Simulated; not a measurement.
An input:

```yaml
crystal:
  lattice:
    - [0.0, 4.6045990693, 4.6045990693]
    - [4.6045990693, 0.0, 4.6045990693]
    - [4.6045990693, 4.6045990693, 0.0]
  atoms:
    - { symbol: Sr, position: [0.125, 0.125, 0.125] }
    - { symbol: Sr, position: [0.875, 0.875, 0.875] }
hamiltonian:
  xc: lda
  pseudopotentials:
    kind: paw_fr
    paw:
      Sr: "pseudopotentials/Sr.paw"
basis:
  ecutwfc: 420
  fft_grid_basis: typed
kpoints:
  mp_grid: { grid: [6, 6, 6], shift: [0, 0, 0] }
magnetization:
  noncollinear: true
  spin_orbit: true
scf:
  occupations: { method: fermi_dirac, width: 0.1 }
```

Terminal output

```
Warning: the record states the generating functional pbe (its physics header spells it `PBE`), which answers neither for hamiltonian.xc's functional nor for the lda family's — results may be inconsistent (PPs are generated against a specific XC)
Engine: dft, x86_64-unknown-linux-gnu
Pseudopotentials: kind: paw_fr
Pseudopotential: Sr, paw_fr, valence charge 10, recommended cutoff 420 eV (normal) 
Functional definition: SPW92
  exchange = slater_x
  correlation = pw_c
non-collinear run that drives no moment, with spin-orbit: no starting moment large enough to seed its density (crystal.atoms[].spin), no starting occupations that ask for one, no magnetisation constraint and no magnetic field, so the semilocal B_xc is pinned to zero
Crystal: 2 atoms, lattice volume = 195.256 Å³
Basis set: ecut = 420 eV, 3839 PW (Γ)
Bands: 28, of which v1, the nominal top of the filled ones, is band 20 counted from 1 (19 counted from 0)
Symmetry: 48 space group operations + 48 with time reversal
Magnetic group: BNS 227.129 (UNI 1631), of the structure as read, at distance tolerance 5.8e-5 Å
k-points: 16 of 216
Projection manifold: j_resolved (fully-relativistic pseudo-atomic orbitals)
Non-local potential: Sr, projectors of the file, l = 0: 3, l = 1: 4, l = 2: 4
PAW form: soft (Blöchl's): semilocal exchange-correlation on the pseudo side does not see the compensation charge
PAW frozen core: Sr, regenerated for the run's functional, and the local potential with it (the file was generated under x = pbe(κ = 0.804, μ = 0.2195149727645171), c = pbe(β = 0.06672455060314922))
PAW one-centre angular grid: Sr, 110 points (default); XC on 64 Gauss nodes
Initial density: superposition of atomic densities (chi_scale 0.1, normalization cell)
Initial wavefunctions: pseudopotential atomic-orbital guess
Functional: x = slater, c = lda
SCF iter   1: F=—  HF=-6887.732091 eV  |F-HF|=—  |Δ(HF+E_count)|=         —  Δρ=3.19e-3  dr2=2.35e-2  dr2_m=0.00e0 (ungated)  ethr=3.10e-3  |M|=0.00e0 ∫|m|=0.00e0 μB  |m|>n=0.0e0 m-floor=0.0e0 τ_xc=0.0e0  β_m=0.30  ⟨swp⟩=11.2  Hψ=1534  notcnv=0
spin=Noncollinear: Kerker preconditioning applied to the charge; magnetization (m_x, m_y, m_z) channels mix plain (no charge-response kernel on spin).
SCF iter   2: F=—  HF=-6887.737968 eV  |F-HF|=—  |Δ(HF+E_count)|=   5.88e-3  Δρ=2.49e-3  dr2=1.68e-2  dr2_m=0.00e0 (ungated)  ethr=1.17e-4  |M|=0.00e0 ∫|m|=0.00e0 μB  |m|>n=0.0e0 m-floor=0.0e0 τ_xc=0.0e0  β_m=0.56  ⟨swp⟩=2.1  Hψ=351  notcnv=0
SCF iter   3: F=—  HF=-6887.743473 eV  |F-HF|=—  |Δ(HF+E_count)|=   5.51e-3  Δρ=6.27e-4  dr2=7.27e-4  dr2_m=0.00e0 (ungated)  ethr=8.38e-5  |M|=0.00e0 ∫|m|=0.00e0 μB  |m|>n=0.0e0 m-floor=0.0e0 τ_xc=0.0e0  β_m=0.60  ⟨swp⟩=1.9  Hψ=248  notcnv=0
SCF iter   4: F=—  HF=-6887.743941 eV  |F-HF|=—  |Δ(HF+E_count)|=   4.68e-4  Δρ=2.42e-4  dr2=6.51e-5  dr2_m=0.00e0 (ungated)  ethr=3.63e-6  |M|=0.00e0 ∫|m|=0.00e0 μB  |m|>n=0.0e0 m-floor=0.0e0 τ_xc=0.0e0  β_m=0.80  ⟨swp⟩=2.2  Hψ=320  notcnv=0
SCF iter   5: F=—  HF=-6887.744039 eV  |F-HF|=—  |Δ(HF+E_count)|=   9.80e-5  Δρ=3.61e-5  dr2=1.98e-6  dr2_m=0.00e0 (ungated)  ethr=3.26e-7  |M|=0.00e0 ∫|m|=0.00e0 μB  |m|>n=0.0e0 m-floor=0.0e0 τ_xc=0.0e0  β_m=0.90  ⟨swp⟩=2.9  Hψ=406  notcnv=0
SCF iter   6: F=—  HF=-6887.744041 eV  |F-HF|=—  |Δ(HF+E_count)|=   2.21e-6  Δρ=1.01e-5  dr2=3.27e-7  dr2_m=0.00e0 (ungated)  ethr=9.88e-9  |M|=0.00e0 ∫|m|=0.00e0 μB  |m|>n=0.0e0 m-floor=0.0e0 τ_xc=0.0e0  β_m=0.95  ⟨swp⟩=2.9  Hψ=404  notcnv=0
SCF iter   7: F=-6887.744041 eV  HF=-6887.744041 eV  |F-HF|=1.19e-8  |Δ(HF+E_count)|=   3.65e-7  Δρ=5.41e-6  dr2=7.54e-8  dr2_m=0.00e0 (ungated)  ethr=5.00e-10  |M|=0.00e0 ∫|m|=0.00e0 μB  |m|>n=0.0e0 m-floor=0.0e0 τ_xc=0.0e0  ⟨swp⟩=2.7  Hψ=482  notcnv=0
SCF 1 converged in 7 iterations: F = -6887.744041 eV  dr2 = 7.54e-8
SCF converged after 7 iterations
Magnetization: |M| = 0.0000 μB,  M = (+0.0000, +0.0000, +0.0000) μB
Absolute magnetization: 0.0000 μB (∫|m|)
  site 0: m = (+0.0000, +0.0000, +0.0000) μB, |m| = 0.0000 μB  (R = 1.64 Å)
  site 1: m = (+0.0000, +0.0000, +0.0000) μB, |m| = 0.0000 μB  (R = 1.64 Å)
Free energy (F): -6887.744041 eV
Harris-Foulkes:  -6887.744041 eV  (|F-HF|=1.19e-8)
Internal energy: -6887.621158 eV  (E = F + TS)
E sigma→0 (E₀):  -6887.682600 eV
Entropy (-TS):   -0.122884 eV (-61.442 meV/atom)
Fermi energy:    1.706770 eV
--- Per-component energies (eV) ---
  E_band       = -352.156244
  E_kinetic    = 478.991644
  E_local      = -1973.483867  (includes V_loc(G=0)·N_el)
  E_nonlocal   = 416.169212
  E_hartree    = 563.413441
  E_xc         = -335.229880
  E_vxc        = -313.280767  (∫ρ·V_xc dr)
  E_paw        = -5195.783611  (= ΣΔE_a)
  E_vpaw       = -87.383040  (= ΣTr[D̂ρ^β])
  E_aug_tail   = -0.000003  (compensation charges beyond the density's cutoff)
  E_ewald      = -842.288123
  E_core_change = 0.590029  (= ΣΔE_core)
  E_smearing   = -0.122884  (= −TS)
  E_closure    = -0.000000  (closes the sum)
  Σ components = -6887.744041   (vs F -6887.744041, Δ=0.00e0)
```

Command:

```sh
dft run input.yaml --threads 2 --pin off --max-ram 5120MiB --backend cpu --events-out ev --progress --plain --runs-dir out
```

On 2 threads of Intel(R) Xeon(R) Platinum 8259CL CPU @ 2.50GHz (Skylake/Cascade Lake) (shared host) this took about 6.4 s of wall time and 11 s of CPU time.
